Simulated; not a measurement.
Cd2SeS as one 4-atom ordering (P3m1) on the wurtzite lattice, relaxed with r2SCAN, was run in a plane-wave code under altered settings. All numbers are computed, without spin polarisation but where a row says otherwise.

```xyz
4
Lattice="4.2505 0.0000 0.0000 -2.1253 3.6811 0.0000 0.0000 0.0000 6.9294" Properties=species:S:1:pos:R:3 pbc="T T T"
S     2.1253    1.2270    0.0196
Se    0.0000    2.4541    3.4512
Cd    2.1253    1.2270    4.4015
Cd    0.0000    2.4541    0.7895
```

The base run's other keys:
```yaml
kpoints:
  mp_grid: { grid: [6, 6, 2] }
hamiltonian:
  xc: hse06
scf:
  occupations: { method: fixed }
  n_extra_bands: 5
```

It takes 15 iterations with 2093 plane waves at 420 eV and 14 k points, and leaves a mean stress of +0.18 GPa. The gap over this mesh is 1.696 eV. It ran on 4 threads of Arm Neoverse N1, on a shared host.

Outcomes, with energy and stress as changes against the base:

| setting | outcome | ΔF (meV/atom) | Δ mean stress (GPa) | gap on the mesh (eV) | iterations | wall time |
| --- | --- | --- | --- | --- | --- | --- |
| PBE hybrid, exx coeff 0.5, unscreened | converged | – | -1.2 | 4.068 | 21 | 76 s |
| PBE hybrid, exx coeff 0.4, unscreened | converged | – | -0.8 | 3.355 | 18 | 68 s |
| PBE hybrid, exx coeff -0.2, omega 0.3 1/Å | refused | – | – | – | – | 0.04 s |
| scf.occupations: gaussian 0.001 | converged | 0.0 | 0.0 | 1.696 | 16 | 57 s |

A dash marks a value that wasn't obtained or can't be compared. Stress is positive in compression. The base took 60 s. The base's mesh is coarse for a hybrid, so its own values aren't converged.

- PBE hybrid, exx coeff 0.5, unscreened. That is 50 % exact exchange, at all ranges, against HSE06's 25 % screened at 0.208 1/Å. The mean stress moves by -1.2 GPa and the gap on the mesh by +2.371 eV (to 4.068). Totals of different functionals aren't comparable.
- PBE hybrid, exx coeff 0.4, unscreened. That is 40 % exact exchange, at all ranges, against HSE06's 25 % screened at 0.208 1/Å. The mean stress moves by -0.8 GPa and the gap on the mesh by +1.659 eV (to 3.355). Totals of different functionals aren't comparable.
- PBE hybrid, exx coeff -0.2, omega 0.3 1/Å. The program doesn't start. Error: invalid value for `hamiltonian.xc.exx.coeff`: must be finite and in (0, 1]; got -0.2

Within 1 meV an atom, 0.1 GPa and 0.005 eV of the base stay: scf.occupations: gaussian 0.001.

Spin-orbit coupling is left out.

The stress of a hybrid is loosely converged in these runs.

The meshes of the hybrids are coarse, so their gaps aren't converged to the digits shown.
